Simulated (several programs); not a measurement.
What each method gives for Cd2SO (ordering on zincblende)

An ordered 4-atom cell of Cd2SO on the zincblende lattice (R3m), relaxed with r2SCAN in the unnamed code, was computed with several methods. It is trigonal, R3m (No. 160); a = 3.842 Å, c = 19.200 Å in the conventional setting, 20.46 Å³ an atom. O is surrounded by 4 Cd at 2.18–2.29 Å; S is surrounded by 4 Cd at 2.48–2.53 Å; Cd is surrounded by 3 O at 2.29 Å and 1 S at 2.53 Å; Cd is surrounded by 1 O at 2.18 Å and 3 S at 2.48 Å. The cell comes from a prototype generator: it can be a known phase or a hypothetical one. Spin polarisation is off.

```
CELL_PARAMETERS angstrom
1.92123 1.10922 6.39988
-1.92123 1.10922 6.39988
0.00000 -2.21844 6.39988
ATOMIC_POSITIONS crystal
O 0.99888 0.99888 0.99888
S 0.50350 0.50350 0.50350
Cd 0.63512 0.63512 0.63512
Cd 0.11250 0.11250 0.11250
```

Gaps and times are for a single point on this cell; volume and bulk modulus come from each method's own relaxation or energy curve at fixed shape, which is too stiff where a cell has free coordinates or axes. Times are rough, from shared hosts (Arm Neoverse N1; Arm Neoverse V1), and each method has its own mesh and cell size. A double dagger marks a value from a curve with shape and coordinates held. PM6 (MOPAC), PM7 (MOPAC), GFN1-xTB (tblite), GFN2-xTB (tblite) treat a cluster of cells at its zone centre, which samples few k points: where these miss a band edge, the gap comes out too large for that reason alone. Gaps from k meshes are read at a limited set of points (mesh, symmetry points, PBE's band edges), so each method's own least gap may be somewhat smaller. xTB and the PM methods were fitted mostly to molecules, and can miss a solid's gap by electronvolts. Minimal bases can be far off for gaps. Times of the plane-wave rungs are withheld (a dash), since they come from other jobs, hosts and meshes; the meshes of hybrids and Hartree-Fock don't converge their gaps to the digits shown. d marks a direct gap, i an indirect one (no mark: not told apart), a dash a value that wasn't computed or didn't pass its checks.

```json
{"method": "light PBE (260 eV, its own mesh)", "kind": "light plane-wave", "gap (eV)": "0", "own volume (Å³/atom)": "–", "bulk modulus (GPa)": "–", "atoms computed": "4", "processor time": "4.9 s"}
{"method": "GFN1-xTB (tblite)", "kind": "tight binding", "gap (eV)": "0", "own volume (Å³/atom)": "–", "bulk modulus (GPa)": "–", "atoms computed": "cluster", "processor time": "–"}
{"method": "PM6 (MOPAC)", "kind": "semi-empirical", "gap (eV)": "1.85", "own volume (Å³/atom)": "–", "bulk modulus (GPa)": "–", "atoms computed": "cluster", "processor time": "–"}
{"method": "GFN2-xTB (tblite)", "kind": "tight binding", "gap (eV)": "0", "own volume (Å³/atom)": "22.08‡", "bulk modulus (GPa)": "32‡", "atoms computed": "cluster", "processor time": "–"}
{"method": "PM7 (MOPAC)", "kind": "semi-empirical", "gap (eV)": "6.02", "own volume (Å³/atom)": "21.39‡", "bulk modulus (GPa)": "151‡", "atoms computed": "cluster", "processor time": "–"}
{"method": "PBE", "kind": "semilocal", "gap (eV)": "overlap 0.01", "own volume (Å³/atom)": "21.14", "bulk modulus (GPa)": "69‡", "atoms computed": "4", "processor time": "–"}
{"method": "PBE/SZV (CP2K)", "kind": "small basis", "gap (eV)": "overlap 0.02", "own volume (Å³/atom)": "21.41‡", "bulk modulus (GPa)": "80‡", "atoms computed": "4", "processor time": "–"}
{"method": "PBE/single zeta (GPAW)", "kind": "small basis", "gap (eV)": "0.13 d", "own volume (Å³/atom)": "–", "bulk modulus (GPa)": "–", "atoms computed": "4", "processor time": "–"}
{"method": "r2SCAN", "kind": "semilocal", "gap (eV)": "0", "own volume (Å³/atom)": "20.46", "bulk modulus (GPa)": "79‡", "atoms computed": "4", "processor time": "–"}
{"method": "PBE/DZVP (CP2K)", "kind": "small basis", "gap (eV)": "overlap 0.01", "own volume (Å³/atom)": "21.49‡", "bulk modulus (GPa)": "66‡", "atoms computed": "4", "processor time": "–"}
{"method": "PBE+SOC", "kind": "semilocal", "gap (eV)": "0.01", "own volume (Å³/atom)": "–", "bulk modulus (GPa)": "–", "atoms computed": "4", "processor time": "–"}
{"method": "HSE06", "kind": "hybrid", "gap (eV)": "0.42 d", "own volume (Å³/atom)": "–", "bulk modulus (GPa)": "–", "atoms computed": "4", "processor time": "–"}
```

Against HSE06 (0.42 eV) and with closed or daggered gaps left aside, the nearest gap at the points sampled is that of PBE/single zeta (GPAW) (-0.30 eV) and the farthest that of PM7 (MOPAC) (+5.60 eV). HSE06 is only a yardstick of convenience, and nearness to it can be luck.

Volumes against r2SCAN's: PBE +3.3 %.

With PBE and r2SCAN the bands overlap or touch, or nearly. Semilocal functionals can close a real gap, so this doesn't show a metal; small gaps of other methods may in turn close between the points read or with spin-orbit coupling, and the solid may be a semimetal.

Only the rows marked +SOC include spin-orbit coupling.
